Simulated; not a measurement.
**What DFT gives for SnAs**

```
CELL_PARAMETERS angstrom
-2.88991 5.75429 2.84550
2.89120 -0.01477 2.87633
2.86856 2.86254 0.00787
ATOMIC_POSITIONS crystal
Sn 0.01378 0.01021 0.99713
Sn 0.49944 0.49569 0.00351
As 0.24870 0.74276 0.49507
As 0.76092 0.25150 0.49053
```

The numbers come from plane-wave PAW DFT: r2SCAN, no spin polarisation, 500 eV, 3×5×5 Γ-centred k points, fermi-dirac occupations (width 0.0193 eV). Nothing was relaxed.

Problem. Where is the largest force?

Solution. The largest is on Sn1: 0.63 eV/Å, components (0.19, -0.39, -0.46). It makes 135° with the line to a nearest neighbour, As3 at 2.77 Å, pointing away from it.

Problem. How is the charge shared?

Solution. Bader charges in e: Sn +0.73 to +0.77, As -0.75. In the mean Sn gives up most and As takes most.

Problem. Is there a gap?

Solution. It is a metal, with about 1.9 states/eV a cell as the mean within 0.25 eV of the Fermi level, mostly As p (43 %), Sn p (30 %) and Sn s (20 %).

Problem. Describe some of the short contacts.

Solution. Sn–As at 2.77 Å: least valence density 0.34 e/Å³ and ELF 0.52 there. These are pseudo-fields; inside the PAW spheres they differ from the all-electron ones.

Origin: a strained cell with displaced atoms, so it need not be a known compound. Caveats: the k mesh is coarse if the cell is a metal.

Time and hardware: the run behind this (4 atoms in its input) took 26 s of wall time on 2 threads (processor not recorded). The program was a development build.
